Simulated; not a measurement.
## Convergence notes, G0W0 on Rb₂Te (antifluorite)

Antifluorite Rb₂Te, relaxed with r2SCAN; one-shot G0W0 without spin-orbit coupling. The values are computed, spin-unpolarised, and not measurements.

```cif
data_structure
_symmetry_space_group_name_H-M 'P 1'
_symmetry_Int_Tables_number 1
_cell_length_a 6.0474
_cell_length_b 6.0474
_cell_length_c 6.0474
_cell_angle_alpha 60.000
_cell_angle_beta 60.000
_cell_angle_gamma 60.000
_cell_volume 156.38
loop_
_atom_site_label
_atom_site_type_symbol
_atom_site_fract_x
_atom_site_fract_y
_atom_site_fract_z
_atom_site_occupancy
Te1 Te 0.00000 0.00000 0.00000 1
Rb1 Rb 0.25000 0.25000 0.25000 1
Rb2 Rb 0.75000 0.75000 0.75000 1
```

Gaps are read over the mesh points alone. G0W0 values are finite-basis, finite-mesh values.

| start | potentials | frequency model | mesh | empty bands | screening cutoff (eV) | Kohn-Sham gap (eV) | G0W0 gap (eV) |
| --- | --- | --- | --- | --- | --- | --- | --- |
| r2SCAN | PAW | contour deformation | 4×4×4 | 355 | 100 | 2.29 | 3.46 |
| r2SCAN | PAW | contour deformation | 4×4×4 | 857 | 180 | 2.29 | 3.53 |
| r2SCAN | PAW | contour deformation | 4×4×4 | 1663 | 260 | 2.29 | 3.56 |
| HSE06 | PAW | contour deformation | 4×4×4 | 857 | 180 | 2.66 | 3.75 |
| PBE | PAW | contour deformation | 4×4×4 | 857 | 180 | 1.91 | 3.29 |
| PBE0 | PAW | contour deformation | 4×4×4 | 857 | 180 | 3.33 | 4.00 |
| r2SCAN | PAW | Godby-Needs pole | 4×4×4 | 857 | 180 | 2.29 | 3.55 |
| r2SCAN | PAW | contour deformation | 6×6×6 | 254 | 80 | 2.29 | 3.40 |
| r2SCAN | norm-conserving | contour deformation | 4×4×4 | 857 | 180 | 2.29 | 3.55 |

Over the mesh points the r2SCAN gap of 2.29 eV becomes a quasiparticle gap of 3.56 eV (X to Γ), a change of +1.27 eV. Renormalisation factors Z lie between 0.76 and 0.83.

Raising bands and cutoff together moves the gap by +0.07 eV (100 to 180 eV), then +0.03 eV (180 to 260 eV); the last step is small, which bounds nothing strictly. Starting from HSE06 (2.66 eV against r2SCAN's 2.29 eV) gives 3.75 eV, +0.22 eV from G0W0@r2SCAN at the same screening cutoff. Starting from PBE (1.91 eV against r2SCAN's 2.29 eV) gives 3.29 eV, -0.24 eV from G0W0@r2SCAN at the same screening cutoff. Starting from PBE0 (3.33 eV against r2SCAN's 2.29 eV) gives 4.00 eV, +0.47 eV from G0W0@r2SCAN at the same screening cutoff. The Godby-Needs plasmon pole differs from contour deformation by +0.02 eV. Norm-conserving potentials (wave cutoff 1230 eV against 500 eV) shift the quasiparticle gap by +0.02 eV and the r2SCAN gap by 0.00 eV. r2SCAN runs take a wave cutoff of 500 eV.

Timing: 9 timed runs behind this (inputs of 3 atoms) took 17 to 65 s of wall time each (median 46 s), on one NVIDIA H100 GPU, with 2 threads of AMD EPYC 7R13 (Zen 3). The hosts were shared, and the program was a development build.
